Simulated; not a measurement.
**Guessed and relaxed cells of Ta₂NiP₄**

The guess for Ta₂NiP₄ was made by a generator: species swapped into a database cell of Ta2AgS4 (P-3m1, No. 164), with Ni on the Ag sites and P on the S sites. The dimensions are guesses.

start.cif

```cif
data_structure
_symmetry_space_group_name_H-M 'P-3m1'
_symmetry_Int_Tables_number 164
_cell_length_a 3.1822
_cell_length_b 3.1822
_cell_length_c 13.1852
_cell_angle_alpha 90.000
_cell_angle_beta 90.000
_cell_angle_gamma 120.000
_cell_volume 115.63
loop_
_atom_site_label
_atom_site_type_symbol
_atom_site_symmetry_multiplicity
_atom_site_Wyckoff_symbol
_atom_site_fract_x
_atom_site_fract_y
_atom_site_fract_z
_atom_site_occupancy
Ta1 Ta 2 c 0.00000 0.00000 0.24274 1
Ni1 Ni 1 b 0.00000 0.00000 0.50000 1
P1 P 2 d 0.66667 0.33333 0.35527 1
P2 P 2 d 0.33333 0.66667 0.86521 1
```

Computed with DFT PBE, scalar-relativistic, plane waves, PAW. Cutoff 420 eV, Gaussian smearing, Γ-centred meshes. Cell and atoms relax first on a coarse mesh, the cell is then made exact in the group found at 0.06 to 0.08 Å, and last on a converged mesh; the steps can't lower the symmetry of their start. Collinear spin, starting moments Ni 2.0 μB; the moments died out early, so the last step has no spin.

end.cif

```cif
data_structure
_symmetry_space_group_name_H-M 'P-3m1'
_symmetry_Int_Tables_number 164
_cell_length_a 3.3213
_cell_length_b 3.3213
_cell_length_c 11.0362
_cell_angle_alpha 90.000
_cell_angle_beta 90.000
_cell_angle_gamma 120.000
_cell_volume 105.43
loop_
_atom_site_label
_atom_site_type_symbol
_atom_site_symmetry_multiplicity
_atom_site_Wyckoff_symbol
_atom_site_fract_x
_atom_site_fract_y
_atom_site_fract_z
_atom_site_occupancy
Ta1 Ta 2 c 0.00000 0.00000 0.23918 1
Ni1 Ni 1 b 0.00000 0.00000 0.50000 1
P1 P 2 d 0.66667 0.33333 0.38643 1
P2 P 2 d 0.33333 0.66667 0.91519 1
```

The symmetry stays P-3m1 (No. 164). The volume per atom shrinks by 8.8 %, from 16.5 to 15.1 Å³. The shortest distance goes from 2.32 Å (Ta–P) to 2.29 Å (Ni–P). The ratio c/a of the conventional cell changes by a factor of 0.80.

For Ta₂NiP₄, the volume per atom is 15.06 Å³ and the density is 8.58 g/cm³. The formation energy is −0.49 eV/atom and the gap on the 12×12×4 mesh of the 7-atom cell is 0 eV (a metal).

Formation energies are uncorrected and refer to the elements' standard structures at the same level. The references include black phosphorus.

The last run used Gaussian smearing of 0.10 eV. Spin–orbit coupling, which can matter for Ta, is left out. The reference form of P is held partly by dispersion forces, which this level lacks. Trial moments died out on the coarse mesh, so the last step has no spin; another magnetic start might hold. A later test with randomly moved atoms led to a structure 26 meV/atom lower, so this end is a saddle point or a shallow minimum. Another cell of the same search, in C2/m, lies 26 meV/atom lower, so this cell isn't the stable form at this level.

Run times: 3 of the runs behind this (PBE cell relaxation; inputs of 7 atoms) took 1.9 to 3.6 min of wall time each, on one thread of Arm Neoverse V1. Launch command: `dft run input.yaml --threads 1 --pin off --max-ram 2560MiB --backend cpu --events-out ev --progress --plain --runs-dir out`. The hosts were shared with other jobs. The program was a development build.
